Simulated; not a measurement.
**CuF: a single-point run**

Wanted: a converged single-point run for CuF, and a check of what comes out. The structure is shown as the input types it. The cell is built on a prototype (h-MgO type) and needn't be the phase found in nature.

Computed with an electronic-structure code (density functional or hybrid calculation with the settings of its input, plane waves (as first typed), unless a step's input says otherwise).

4 further runs of the same task are left out: 1 for a known fault of the program, 3 that didn't finish.

### 1 Starting point

The structure is hexagonal, space group P6_3/mmc (No. 194). The conventional cell has a = 3.509 Å, b = 3.509 Å, c = 5.083 Å, α = 90.00°, β = 90.00°, γ = 120.00°. Cu (site symmetry -6m2) has 3 F at 2.03 Å as nearest neighbours. F (site symmetry -6m2) is surrounded by 3 Cu at 2.03 Å.

Coordinates:

```
Cu F
1.0
     3.50866    0.00000    0.00000
    -1.75433    3.03859    0.00000
     0.00000    0.00000    5.08252
Cu F
2 2
Direct
  0.33333 0.66667 0.25000
  0.66667 0.33333 0.75000
  0.66667 0.33333 0.25000
  0.33333 0.66667 0.75000
```

### 2 The calculation

input.yaml reads:

```yaml
crystal:
  lattice:
    - [3.5086571495, 0.0, 0.0]
    - [-1.7543285748, 3.0385862246, 0.0]
    - [0.0, 0.0, 5.082519893]
  atoms:
    - { symbol: Cu, position: [0.3333333333, 0.6666666667, 0.25] }
    - { symbol: Cu, position: [0.6666666667, 0.3333333333, 0.75] }
    - { symbol: F, position: [0.6666666667, 0.3333333333, 0.25] }
    - { symbol: F, position: [0.3333333333, 0.6666666667, 0.75] }
kpoints:
  mp_grid: { grid: [6, 6, 2] }
hamiltonian:
  xc: hse06
scf:
  occupations: { method: fermi_dirac, width: 0.02 }
  n_extra_bands: 5
  max_iter: 50
output:
  forces: true
  stress: true
  eigenvalues: true
basis:
  ecutrho_ratio: 2
```

On the command line:

```bash
$ dft run input.yaml --threads 4 --pin off --max-ram 3686MiB --backend cpu --events-out ev --progress --plain --runs-dir out
```

**Question.** How will this run end, and is anything wrong with its input?

The program finished normally, with warnings (cutoff below recommended, stress exchange threshold loose, stress scf threshold loose). Its log warns: «basis.ecutrho_ratio = 2 (ecutrho = 840 eV) is below the records' recommended 1680 eV»

The suspect setting: basis.ecutrho_ratio is 2. The grid or cutoff for the density and potential is too coarse for the wavefunction basis: a density holds Fourier components up to twice the waves' wavevector.

To check: delete basis.ecutrho_ratio (the default then holds).

Timing: two timed runs behind this (inputs of 4 atoms) took 21 s of wall time each, on 4 threads (processor not recorded). For example: HSE06 single point, 21 s. The program was a development build.
